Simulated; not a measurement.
# Structure optimisation: rhodium, simple cubic

All numbers below come from an electronic-structure code, DFT, r2SCAN, plane waves (500 eV) with PAW, scalar-relativistic. (PAW data from PBE, frozen cores regenerated.)

k-point mesh 13×13×13, Fermi-Dirac smearing 0.05 eV, starting moments 1.00 μB. Cell and atoms relax.

Starting structure:

```
Rh
1.0
     2.45806    0.00000    0.00000
     0.00000    2.45806    0.00000
     0.00000    0.00000    2.45806
Rh
1
Direct
  0.00000 0.00000 0.00000
```

Question: The pressure at the start is 15.7 GPa. By how much does the volume change?

Answer: From 14.85 to 15.86 Å³ per atom, 6.8 %. The final cell has a = 2.512 Å.

Question: How much energy does the relaxation gain?

Answer: 46.5 meV per atom.

Question: Which magnetic state does it end in?

Answer: non-magnetic.

Run time: a run of the r2SCAN relaxation behind this took 40 s (wall time) on 2 threads of Arm Neoverse N1, with a peak memory of 0.32 GiB. The host was shared, so the time is rough. The program was a development build.
